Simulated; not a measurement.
Debugging a few random alloy cells with their mixing energies of BeSe-BeS random alloys (unnamed code through its Python package).

Script `random_alloy_bese.py`:
```python
from collections import Counter
import warnings

import dft as az
import numpy as np
from tabulate import tabulate


def zincblende(first, second, a):
    return (
        az.Lattice.fcc(a)
        .space_group(216)
        .atom(first, [0, 0, 0])
        .atom(second, [0.25, 0.25, 0.25])
        .primitive()
    )

A_FIRST, A_LAST = 5.07, 4.85


def solve(name, crystal):
    calc = (
        crystal.calculation()
        .basis(510)
        .functional("lda")
        .occupations("gaussian", width=0.01)
        .band_table()
    )
    calc = calc.relax(force_tolerance=0.03, max_steps=30, cell=True)
    return calc.run(threads=1)


def volume_per_atom(outcome):
    return abs(np.linalg.det(outcome.lattice.cell_ang)) / len(outcome.lattice.sites)


def counts(outcome):
    return Counter(site.symbol for site in outcome.lattice.sites)


def gap_ev(outcome):
    # nan where the run reports no band edges: a metal, overlapping bands, or a gap that is small against the smearing
    edges = outcome.report.get("band_edges_ev")
    return edges[1] - edges[0] if edges else float("nan")


def main() -> None:
    warnings.simplefilter("ignore", az.DeckWarning)

    phases = {"BeSe": zincblende("Be", "Se", A_FIRST), "BeS": zincblende("Be", "S", A_LAST)}
    for k in [3]:
        a = A_FIRST + (A_LAST - A_FIRST) * k / 8
        supercell = zincblende("Be", "Se", a).supercell(2).resolved()
        for seed in [5]:
            drawn = supercell.site_disorder().occupy("Se", Se=8 - k, S=k).random(seed=seed)
            phases[f"Se{8 - k}S{k} seed {seed}"] = drawn.crystal

    done = {name: solve(name, crystal) for name, crystal in phases.items()}

    # x is the share of the second element on the mixed sites; both end members stand on this same lattice
    x = {name: counts(o)["S"] / (counts(o)["Se"] + counts(o)["S"]) for name, o in done.items()}
    first, last = min(x, key=x.get), max(x, key=x.get)
    energy = {name: o.report["energy_sigma0_ev"] / len(o.lattice.sites) for name, o in done.items()}
    volume = {name: volume_per_atom(o) for name, o in done.items()}
    rows = []
    for name in sorted(done, key=x.get):
        line = lambda table: (1 - x[name]) * table[first] + x[name] * table[last]
        rows.append((name, x[name], 1000 * (energy[name] - line(energy)), volume[name], 100 * (volume[name] / line(volume) - 1), gap_ev(done[name])))
    print(tabulate(rows, headers=["cell", "x(S)", "E_mix (meV/atom)", "V (A^3/atom)", "excess V (%)", "gap (eV)"], floatfmt=".4f", tablefmt="psql"))
    xs, gaps = np.array([row[1] for row in rows]), np.array([row[5] for row in rows])
    bow = xs * (1 - xs)
    if np.isfinite(gaps).all():
        print("bowing parameter of these cells", round(float(bow @ ((1 - xs) * gaps[0] + xs * gaps[-1] - gaps) / (bow @ bow)), 2), "eV")


if __name__ == "__main__":
    main()
```

Output of `python random_alloy_bese.py`:
```text
Traceback (most recent call last):
  File "random_alloy_bese.py", line 77, in <module>
    main()
    ~~~~^^
  File "random_alloy_bese.py", line 58, in main
    done = {name: solve(name, crystal) for name, crystal in phases.items()}
                  ~~~~~^^^^^^^^^^^^^^^
  File "random_alloy_bese.py", line 30, in solve
    return calc.run(threads=1)
           ~~~~~~~~^^^^^^^^^^^
  ...
dft.errors.InputError: no k-points: add .kpoints(mesh), or .kpoints with spacing=, density= or length=, or points= for k-points listed one by one  [kpoints.mp_grid]
```
(Library frames cut from the traceback.)

Find the fault and give the corrected script.

The fault: the k-points aren't stated. The change:

```diff
--- before
+++ after
@@ -25,2 +25,3 @@
         .functional("lda")
+        .kpoints(spacing=0.3)
         .occupations("gaussian", width=0.01)
```

The mended script runs so:

```console
$ python random_alloy_bese.py
+--------------+--------+--------------------+----------------+----------------+------------+
| cell         |   x(S) |   E_mix (meV/atom) |   V (A^3/atom) |   excess V (%) |   gap (eV) |
|--------------+--------+--------------------+----------------+----------------+------------|
| BeSe         | 0.0000 |             0.0000 |        16.4020 |         0.0000 |     2.4019 |
| Se5S3 seed 5 | 0.3750 |            15.5901 |        15.3992 |        -0.1570 |     2.2238 |
| BeS          | 1.0000 |             0.0000 |        13.7925 |         0.0000 |     2.8243 |
+--------------+--------+--------------------+----------------+----------------+------------+
bowing parameter of these cells 1.44 eV
```

Caveats:
- Semilocal gaps usually lie well under measured ones.
- Gaps and levels are Kohn-Sham values on a finite set of k-points, without spin-orbit coupling.
- Cells of eight mixed sites are far from the random limit, and both end members stand on the same lattice, which need not be their own. Differences under 10 to 15 meV an atom lie within the error of mesh and functional.
- The cells are prototypes set up for this calculation and needn't exist.
- Hardware and time: 2.9 min on 1 thread of Arm Neoverse V2 (shared host), peak memory 0.72 GiB.
